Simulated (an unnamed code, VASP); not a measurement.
## YN in VASP and in the unnamed code

```
CELL_PARAMETERS angstrom
0.00000 2.55708 2.63372
2.55708 0.00000 2.63372
2.55708 2.55708 0.00000
ATOMIC_POSITIONS crystal
Y 0.00000 0.00000 0.00000
N 0.25000 0.25000 0.25000
```

Change from the starting cell: biaxial_xy strain -2.9%.

Alike in both runs: task single point; functional r2SCAN; k mesh 8 × 8 × 8; no spin polarisation.

|  | VASP | unnamed code |
| --- | --- | --- |
| version | VASP 6.6.1 | unnamed code |
| potentials or method | VASP PAW PBE potentials, release 64 (Y_sv, N) | plane waves, PAW |
| plane-wave cutoff (eV) | 520 | 500 |
| occupations | gaussian, width 0.01 eV | fixed |
| valence electrons in the cell | 16 | 16 |

VASP gave:

| Property | Result |
| --- | --- |
| gap on the k mesh at the Fermi level (eV) | 2.56 |
| pressure (GPa) | 7.8 |
| largest component of the traceless stress (GPa) | 0.54 |

Task: Which values does the unnamed code return?

Result: gap on the k mesh at the Fermi level (eV): 2.56; pressure (GPa): 7.7; largest component of the traceless stress (GPa): 0.55.

Caveats: the PAW data sets were made with another functional, which shifts forces and pressure a little (VASP). A k mesh can miss the band edges.

How long it took:

|  | VASP | unnamed code |
| --- | --- | --- |
| wall time | not given | 2.5 s |
| run on | 1 core | 4 threads |
| processor | Intel Xeon Platinum 8488C (Sapphire Rapids) | not recorded |
| launch command | `mpirun -np 1 vasp_std > vasp.out` | `dft run input.yaml --threads 4 --pin off --max-ram 3686MiB --backend cpu --events-out ev --progress --plain --runs-dir out` |

Each time is that of a single run on a host shared with other jobs, which can slow it. A time includes anything else that the run computed. The unnamed code was a development build.
